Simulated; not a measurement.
Computed with DFT PBE, scalar-relativistic, plane waves, PAW. All cells share a 420 eV cutoff and Γ-centred k meshes spaced at most about 0.3 Å⁻¹ (about 0.25 or finer for metals, 2π included). No spin polarisation.

All energies are static (0 K, no zero-point motion).

Compare these two cells of Cs2Zr2Ru, each relaxed at this level.

A.

```yaml
crystal:
  lattice:
    - [4.40401, 0.00000, 0.00000]
    - [0.00000, 4.40401, 0.00000]
    - [0.00000, 0.00000, 12.00462]
  atoms:
    - { symbol: Cs, position: [0.50000, 0.50000, 0.48068] }
    - { symbol: Cs, position: [0.00000, 0.00000, 0.08278] }
    - { symbol: Zr, position: [0.50000, 0.00000, 0.78486] }
    - { symbol: Zr, position: [0.00000, 0.50000, 0.78486] }
    - { symbol: Ru, position: [0.50000, 0.50000, 0.89960] }
```

B.

```yaml
crystal:
  lattice:
    - [4.17980, 0.00000, 0.00000]
    - [-0.00036, 7.05154, 0.00000]
    - [-0.06287, -2.59581, 14.99230]
  atoms:
    - { symbol: Cs, position: [0.75385, 0.15494, 0.74856] }
    - { symbol: Cs, position: [0.25450, 0.70506, 0.87732] }
    - { symbol: Cs, position: [0.24615, 0.84506, 0.25144] }
    - { symbol: Cs, position: [0.74550, 0.29494, 0.12268] }
    - { symbol: Zr, position: [0.74925, 0.12643, 0.45100] }
    - { symbol: Zr, position: [0.24874, 0.47669, 0.41602] }
    - { symbol: Zr, position: [0.25075, 0.87357, 0.54900] }
    - { symbol: Zr, position: [0.75126, 0.52331, 0.58398] }
    - { symbol: Ru, position: [0.74937, 0.72722, 0.45760] }
    - { symbol: Ru, position: [0.25063, 0.27278, 0.54240] }
```

Problem. Which would you expect to be lower, and how large is the difference?

Solution. B is lower, by 263 meV/atom. A has space group P4mm (No. 99), 46.6 Å³/atom and a gap of 0.06 eV on its mesh; B has space group P-1 (No. 2), 44.2 Å³/atom and no gap. Counting all near atoms (those within 1.25 times the shortest distance at each site; a plus sign parts nearer from farther groups; a slash parts the counts of unlike sites), A has Cs 8+1/4+8, Zr 2+4, Ru 4 and B has Cs 8/13, Zr 3+1/3+3, Ru 6. The denser one is the lower, and pressure would at first widen the difference. Even the lower one lies +0.19 eV/atom against the reference forms of the elements (uncorrected), so neither is stable at this level. Origin: A, invented; B, invented, then shaken at random and relaxed again.

Cells relaxed within their symmetry can be saddle points.
